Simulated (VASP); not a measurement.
Wanted: the native input for a VASP 6.6.1 run.

```yaml
Task: single point
Functional: PBEsol
Potentials_or_basis: VASP PAW PBE potentials, release 64 (I, Pb_d)
Cutoff: 520 eV
k_mesh: 6 × 4 × 1
Occupations: gaussian, width 0.05 eV
Spin: no spin polarisation
Dipole_correction: yes
Further_INCAR_settings: ALGO = Fast; EDIFF = 1e-07; NBANDS = 52; ISYM = 0
```

The structure of PbI2 lies in POSCAR:

```
PbI2
1.0
    4.5404793441      0.0000000000      0.0000000000
   -2.2702396720      7.2686037275      0.0000000000
    0.0000000000      0.0000000000     25.6496758803
I Pb
6 3
Direct
    0.6424955140      0.2851504523      0.2923027967
    0.9021640623      0.8043227466      0.3674403952
    0.1921262028      0.3843309908      0.4470558506
    0.4541485169      0.9082846916      0.5256697244
    0.7432516324      0.4865094658      0.6051584318
    0.0156045923      0.0311406272      0.6833027445
    0.5403614122      0.0806463323      0.3887064622
    0.0938999260      0.1877849593      0.5454954622
    0.6475969933      0.2951274386      0.7037783422
```

The cell was built by a generator and needn't be a form met in nature.

The cell isn't the ideal one: (1 0 1) slab, atoms relaxed.

These files were run (other wordings do the same):

INCAR

```
SYSTEM = PbI2
PREC = Accurate
ENCUT = 520
EDIFF = 1E-7
ISMEAR = 0
SIGMA = 0.05
LREAL = .FALSE.
LASPH = .TRUE.
NELM = 80
ALGO = Fast
ISIF = 2
LWAVE = .FALSE.
LCHARG = .FALSE.
LDIPOL = .TRUE.
IDIPOL = 3
DIPOL = 0.5 0.5 0.507
GGA = PS
NBANDS = 52
ISYM = 0
```

KPOINTS

```
Automatic mesh
0
G
  6 4 1
  0 0 0
```

Potentials or basis: VASP PAW PBE potentials, release 64 (I, Pb_d).

Launch:

```console
$ cat potpaw_PBE.64/I/POTCAR potpaw_PBE.64/Pb_d/POTCAR > POTCAR
$ mpirun -np 1 vasp_std > vasp.out
```

It gave:

```json
{
  "Largest force": "0.016 eV/Å",
  "Band gap on the k mesh": "0.01 eV, indirect (least direct gap 0.03 eV)"
}
```

Caveat: the PAW data sets were made with another functional, which shifts forces and pressure a little; spin-orbit coupling is left out, which as a rule narrows the gap of such compounds by several tenths of an eV.

Run time: 16 min on 1 thread of Intel(R) Xeon(R) 6975P-C (Granite Rapids), with other jobs on the host, peak memory 1.1 GiB.
